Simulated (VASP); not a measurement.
# CrO₂: magnetic anisotropy

CrO₂, R-3m (no. 166), 6 atoms in the cell. LDA, DFT+U, spin-orbit coupling, magnetic anisotropy; PAW potentials Cr_pv, O (LDA set).

Method: fixed density (force theorem); Directions run: 4; U: 6 eV on Cr d; Moments started: antiparallel; LDAUTYPE: 2.

## Input

INCAR.step1:
```
PREC = Accurate ; ENCUT = 450
EDIFF = 1E-8 ; NELM = 200
ALGO = Normal ; ISMEAR = 0
SIGMA = 0.05 ; LREAL = F
LASPH = T ; LMAXMIX = 4
LORBIT = 11 ; LWAVE = F
LCHARG = T ; GGA = CA
VOSKOWN = 1 ; GGA_COMPAT = F
ISYM = 2 ; LDAU = T
LDAUTYPE = 2 ; LDAUL = 2 -1
LDAUU = 6 0 ; LDAUJ = 0 0
LDAUPRINT = 1 ; ISPIN = 2
MAGMOM = 4 -4 0 0 0 0 ; NBANDS = 36
```

INCAR.step2, as INCAR.step1 but for:
```
- LCHARG = T
- ISPIN = 2
- MAGMOM = 4 -4 0 0 0 0
- NBANDS = 36
+ LCHARG = F
+ LSORBIT = T
+ LORBMOM = T
+ MAGMOM = 0 0 4 0 0 -4 0 0 0 0 0 0 0 0 0 0 0 0
+ SAXIS = 0 0 1
+ ICHARG = 11
+ NBANDS = 72
```

INCAR.step3, as INCAR.step2 but for:
```
- SAXIS = 0 0 1
+ SAXIS = 0.5 0 0.866
```

INCAR.step4 to INCAR.step5 change the same tag again: SAXIS = 0.866 0 0.5, 1 0 0.

KPOINTS:
```
k-points
0
Gamma
  8 8 5
```

POSCAR:
```
CrO2
1.0
    2.9799359938      0.0000000000      0.0000000000
   -1.4899679969     -0.8602334241     -4.7899538005
    0.0000000000      5.1614005446      0.0000000000
Cr O
2 4
Direct
    0.2500000000      0.5000000000      0.7500000000
    0.7500000000      0.5000000000      0.2500000000
    0.6536230000      0.3072460000      0.8845410000
    0.1536230000      0.3072460000      0.3845410000
    0.8463770000      0.6927540000      0.6154590000
    0.3463770000      0.6927540000      0.1154590000
```

Commands (each step's output is kept before the next begins):
```
cat potpaw_LDA.64/Cr_pv/POTCAR potpaw_LDA.64/O/POTCAR > POTCAR
cp INCAR.step1 INCAR
mpirun -np 4 vasp_std > vasp.out
cp INCAR.step2 INCAR
mpirun -np 4 vasp_ncl > vasp.out
cp INCAR.step3 INCAR
mpirun -np 4 vasp_ncl > vasp.out
cp INCAR.step4 INCAR
mpirun -np 4 vasp_ncl > vasp.out
cp INCAR.step5 INCAR
mpirun -np 4 vasp_ncl > vasp.out
```

## Result

- Largest energy difference between the axes (meV per magnetic atom): 0.06
- Spin moment (muB per cell): 0.00

Energy by direction of the moments:

| Axis (Cartesian) | Energy (meV per magnetic atom) | Orbital moments (muB) |
|---|---|---|
| 0.00 0.00 1.00 | 0.000 | -0.012 0.012 0.000 0.000 0.000 0.000 |
| 0.50 0.00 0.87 | -0.015 | -0.013 0.013 0.000 0.000 0.000 0.000 |
| 0.87 0.00 0.50 | -0.046 | -0.016 0.016 0.000 0.000 0.000 0.000 |
| 1.00 0.00 0.00 | -0.061 | -0.017 0.017 0.000 0.000 0.000 0.000 |

The moments started antiparallel.

DFT+U with 6 eV on Cr d.

Limits: Only antiparallel moments were run, and another order may be the real one; the mesh and smearing weren't varied, so small differences aren't settled; the dipole interaction of the moments (shape anisotropy) isn't included; these are results with U (6 eV on Cr d).

VASP 6.6.1 took 666 s on 4 cores (Intel Xeon 6975P-C (Granite Rapids)), a shared host.
